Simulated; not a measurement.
## Trial structures of Ge2Sb3Se: starts and ends

These are results of DFT PBE, scalar-relativistic, plane waves, PAW, not measurements. Settings: cutoff 420 eV, Γ-centred meshes spaced at most about 0.3 Å⁻¹, and about 0.25 Å⁻¹ or finer for metals (2π included), Gaussian smearing. No spin polarisation in the final relaxations.

Each guess was relaxed in cell and atoms at zero pressure, within the symmetry of its start. All energies are static (0 K, no zero-point motion). Coordination counts Ge or Sb atoms around Se (for each partner element, those within 1.25 times its shortest distance or 1.15 times the sum of covalent radii, where it is the nearest in units of that sum or under 1.3; the shortest distance is added where it exceeds 1.18 times the sum of covalent radii).

```csv
guess,made from,start group,V start (Å³/atom),end group,V end (Å³/atom),coordination at the end,gap on mesh (eV),E over the lowest end (meV/atom)
1,Ba2H3Br type,P-3m1,25.7,P-3m1,24.0,Se 8 from 3.2 Å,0,39
2,random cell,I4/mmm,29.4,?,?,?,?,?
3,Hf2SiAs3 type,P-4m2,22.5,P-4m2,25.8,Se 4,0,0
4,random cell,P6/mmm,25.7,P6/mmm,28.2,Se 6 from 3.3 Å,0,156
5,random cell,P4/mmm,25.1,P4/mmm,31.8,Se 6,0,229
```

Guess 2 as it starts:

```xyz
6
Lattice="-3.2606 3.2606 4.1527 3.2606 -3.2606 4.1527 3.2606 3.2606 -4.1527" Properties=species:S:1:pos:R:3 pbc="T T T"
Ge    0.0000    0.0000    6.2893
Ge    0.0000    0.0000    2.0162
Sb    0.0000    3.2606    2.0764
Sb    3.2606    0.0000    2.0764
Sb    0.0000    0.0000    0.0000
Se    0.0000    0.0000    4.1527
```

Problem. Predict the end of this guess and its energy over the lowest end.

Solution. It ends in space group I4/mmm (No. 139), with a = 5.628 Å, c = 10.758 Å, 28.4 Å³/atom and no gap. It lies 243 meV/atom over the lowest end, above guess 5 and so the highest of the set. Counting Ge or Sb atoms around Se, this end has Se 2 and the lowest (guess 3) has Se 4.

Space group I4/mmm (No. 139). a = 5.628 Å, b = 5.628 Å, c = 10.758 Å, α = 90.00°, β = 90.00°, γ = 90.00°
```
atom  site  symmetry       x       y       z
  Ge    4e       4mm  0.5000  0.5000  0.2335
  Sb    4d      -4m2  0.0000  0.5000  0.2500
  Sb    2a     4/mmm  0.0000  0.0000  0.0000
  Se    2b     4/mmm  0.5000  0.5000  0.0000
```

Formation energies are uncorrected and refer to the elements' standard structures at the same level.

Problem. Is the lowest end bound against the elements?

Solution. No: its formation energy is +0.20 eV/atom. A positive value: parting into the elements would lower its energy.

For metals, differences of a few meV/atom aren't resolved. No dispersion correction is applied, so the spacing and binding between layers, chains or molecules are poorly described (P-4m2), and this can change margins and order among such cells. Spin–orbit coupling, which can matter for Sb, is left out. A magnetic state wasn't ruled out in cells without spin, among them P-4m2, P-3m1, P6/mmm, P4/mmm, I4/mmm. The reference form of Se is held partly by dispersion forces, which this level lacks. Cells relaxed within their symmetry can be saddle points. A lower structure may well exist outside this small set. Some candidate types were left out of the draw beforehand, so a known form may be missing.

Run times: 5 of the runs behind this (PBE cell relaxation; inputs of 6 atoms) needed 5.5 to 21 min of wall time each (median 10 min), on one thread of Intel Xeon at 2.5 GHz (Skylake/Cascade Lake). Launch command: `dft run input.yaml --threads 1 --pin off --max-ram 2560MiB --backend cpu --events-out ev --progress --plain --runs-dir out`. The hosts were shared with other jobs. The program was a development build.
